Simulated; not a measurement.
The cell of SnGeP6 is invented: random cell by space group and Wyckoff sites (P3m1, No. 156). Its size is a rough estimate.

```cif
data_structure
_symmetry_space_group_name_H-M 'P 1'
_symmetry_Int_Tables_number 1
_cell_length_a 6.0542
_cell_length_b 6.0542
_cell_length_c 5.3739
_cell_angle_alpha 90.000
_cell_angle_beta 90.000
_cell_angle_gamma 120.000
_cell_volume 170.59
loop_
_atom_site_label
_atom_site_type_symbol
_atom_site_fract_x
_atom_site_fract_y
_atom_site_fract_z
_atom_site_occupancy
Sn1 Sn 0.33333 0.66667 0.20512 1
Ge1 Ge 0.66667 0.33333 0.31212 1
P1 P 0.17079 0.82921 0.26435 1
P2 P 0.17079 0.34158 0.26435 1
P3 P 0.65842 0.82921 0.26435 1
P4 P 0.43655 0.56345 0.96146 1
P5 P 0.43655 0.87309 0.96146 1
P6 P 0.12691 0.56345 0.96146 1
```

Theory: DFT PBE, scalar-relativistic, plane waves, PAW. Cutoff 420 eV, Gaussian smearing, Γ-centred meshes. Cell and atoms relax first on a coarse mesh, the cell is then made exact in the group found at 0.06 to 0.08 Å, and last on a converged mesh; the steps can't lower the symmetry of their start. No spin polarisation.

A guess keeps its type if space group and coordination stay and the shape of the cell changes little (axis ratios within about 15 %, angles within 6°); the volume may change.

Question: Does it keep its structure type, or change into something else?

Answer: It doesn't keep its type. The symmetry stays P3m1 (No. 156). The volume per atom grows by 22.0 %, from 21.3 to 26.0 Å³. The shortest distance goes from 1.70 Å (Sn–P) to 2.24 Å (P–P). The ratio c/a of the conventional cell changes by a factor of 0.77. Counting neighbours within 15 % of an atom's shortest distance, the start has Ge 9, P 1/3, Sn 6 and the end Ge 3, P 2/3, Sn 6. In detail, at the end Sn is surrounded by 3 P at 2.69 Å, 3 P at 2.85 Å and 3 P at 3.30 Å; Ge has 3 P at 2.43 Å; P on its first site is surrounded by 2 P at 2.24 Å and 1 Sn at 2.69 Å; 1 more site not described.

```
Sn Ge P
1.0
     7.04933    0.00000    0.00000
    -3.52467    6.10490    0.00000
     0.00000    0.00000    4.83642
Sn Ge P
1 1 6
Direct
  0.33333 0.66667 0.53245
  0.66667 0.33333 0.19963
  0.16276 0.83724 0.18102
  0.16276 0.32552 0.18102
  0.67448 0.83724 0.18102
  0.48886 0.51114 0.97317
  0.48886 0.97772 0.97317
  0.02228 0.51114 0.97317
```

Formation energies are uncorrected and refer to the elements' standard structures at the same level. The references include grey tin and black phosphorus.

Question: At what energy does it end?

Answer: +0.12 eV/atom. It can't be a ground state, since the elements alone are lower.

The last run used a 6×6×6 mesh for its 8-atom cell and Gaussian smearing of 0.10 eV. The reference form of P is held partly by dispersion forces, which this level lacks. Symmetry constrained the relaxation, so the result can be a saddle point. Another cell of the same search, in R3m, lies 130 meV/atom lower, so this cell isn't the stable form at this level.

In counts of neighbours, a slash parts the counts of unlike sites.

Cost: 3 of the runs behind this (PBE cell relaxation; inputs of 8 atoms) took 2 to 2.7 min of wall time each, on one thread of Intel Xeon Platinum 8259CL (Skylake/Cascade Lake). Launch command: `dft run input.yaml --threads 1 --pin off --max-ram 2560MiB --backend cpu --events-out ev --progress --plain --runs-dir out`. The hosts were shared, and the program was a development build.
